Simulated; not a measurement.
Theory: DFT PBE, scalar-relativistic, plane waves, PAW. Settings: cutoff 420 eV, Γ-centred meshes spaced at most about 0.3 Å⁻¹, and about 0.25 Å⁻¹ or finer for metals (2π included), Gaussian smearing. No spin polarisation.

Each guess is relaxed in cell and atoms at zero pressure, on a coarse mesh first where it starts far from rest and then on a converged one. The steps can't lower the symmetry of the start, but it can rise. Energies are static (0 K, no zero-point motion).

Two unrelaxed guesses for RbLa2Cl2:

A.

```yaml
crystal:
  lattice:
    - [-3.03725, 3.03725, 5.19695]
    - [3.03725, -3.03725, 5.19695]
    - [3.03725, 3.03725, -5.19695]
  atoms:
    - { symbol: Rb, position: [0.00000, 0.00000, 0.00000] }
    - { symbol: La, position: [0.34857, 0.34857, 0.00000] }
    - { symbol: La, position: [0.65143, 0.65143, 0.00000] }
    - { symbol: Cl, position: [0.50000, 0.00000, 0.50000] }
    - { symbol: Cl, position: [0.00000, 0.50000, 0.50000] }
```

B.

```yaml
crystal:
  lattice:
    - [-2.34475, 2.34475, 7.39897]
    - [2.34475, -2.34475, 7.39897]
    - [2.34475, 2.34475, -7.39897]
  atoms:
    - { symbol: Rb, position: [0.00000, 0.00000, 0.00000] }
    - { symbol: La, position: [0.34510, 0.34510, 0.00000] }
    - { symbol: La, position: [0.65490, 0.65490, 0.00000] }
    - { symbol: Cl, position: [0.12730, 0.12730, 0.00000] }
    - { symbol: Cl, position: [0.87270, 0.87270, 0.00000] }
```

Question: Which guess leads to the lower structure, and by how much?

Answer: B ends lower, by 0.51 eV/atom. A: I4/mmm at 38.4 Å³/atom → I4/mmm at 40.3 Å³/atom; B: I4/mmm at 32.5 Å³/atom → I4/mmm at 36.6 Å³/atom. Counting Cl atoms around La and Rb (those within 1.25 times the shortest such distance or 1.15 times the sum of covalent radii), the end of A has Rb 4, La 4 and the end of B has Rb 2, La 5. End of A. Conventional cell: a = 5.726 Å, c = 12.299 Å. Rb is surrounded by 4 Cl at 2.86 Å and 10 La at 4.39–4.44 Å; La has 4 Cl at 3.33 Å, 1 La at 3.41 Å and 5 Rb at 4.39–4.44 Å; Cl is surrounded by 2 Rb at 2.86 Å and 4 La at 3.33 Å. End of B. Conventional cell: a = 4.122 Å, c = 21.538 Å. Rb has 2 Cl at 3.55 Å and 4 Rb at 4.12 Å; La is surrounded by 5 Cl at 2.97–3.08 Å; Cl is surrounded by 5 La at 2.97–3.08 Å and 1 Rb at 3.55 Å.

Ends held by symmetry can be saddle points. In I4/mmm at 36.6 Å³/atom, I4/mmm at 40.3 Å³/atom an odd number of electrons in the primitive cell allows no gap without spin; a larger cell or a magnetic state could open one. A magnetic state wasn't ruled out in cells without spin, among them I4/mmm at 36.6 Å³/atom, I4/mmm at 40.3 Å³/atom.
